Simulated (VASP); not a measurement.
# AgBr: single point with HSE06

AgBr:

```
Ag Br
1.0
     0.00000    3.12188    3.12188
     3.12188    0.00000    3.12188
     3.12188    3.12188    0.00000
Ag Br
1 1
Cartesian
  0.0000 0.0000 0.0000
  1.5609 1.5609 1.5609
```

The cell was built by a generator and needn't be a form met in nature.

```yaml
Program: VASP 6.6.1
Task: single point
Functional: HSE06
Potentials_or_basis: VASP PAW PBE potentials, release 64 (Ag, Br)
Cutoff: 520 eV
k_mesh: 4 × 4 × 4
Occupations: gaussian, width 0.01 eV
Spin: no spin polarisation
Dipole_correction: no
Exchange_at_q_=_0: truncated
Grid_for_exact_exchange_PRECFOCK: Normal
Screening_parameter: 0.2079 1/A
Further_INCAR_settings: ALGO = Normal; EDIFF = 1e-06; NBANDS = 16
```

```
Pressure               : 0.8 GPa
Band gap on the k mesh : 2.41 eV, direct
```

Levels at points of the mesh, in eV from the valence-band top:
| k point | band 6 | band 7 | band 8 | band 9 | band 10 | band 11 | band 12 | band 13 |
| --- | --- | --- | --- | --- | --- | --- | --- | --- |
| (0.00, 0.00, 0.00) | -2.91 | 0.00 | 0.00 | 0.00 | 2.41 | 8.67 | 8.67 | 8.67 |
| (0.50, 0.00, 0.00) | -2.87 | -2.78 | -0.66 | -0.66 | 4.68 | 8.28 | 9.04 | 9.04 |
| (0.50, 0.50, 0.00) | -2.80 | -2.27 | -1.65 | -1.65 | 5.54 | 6.36 | 9.90 | 11.90 |

Run time: 4.9 min on 1 thread of Intel(R) Xeon(R) 6975P-C (Granite Rapids) (shared host), peak memory 0.31 GiB.

Caveat: the k mesh is coarse (spacing up to 0.44 Å⁻¹), so the values aren't converged, least of all with exact exchange; the PAW data sets were made with another functional, which shifts forces and pressure a little.
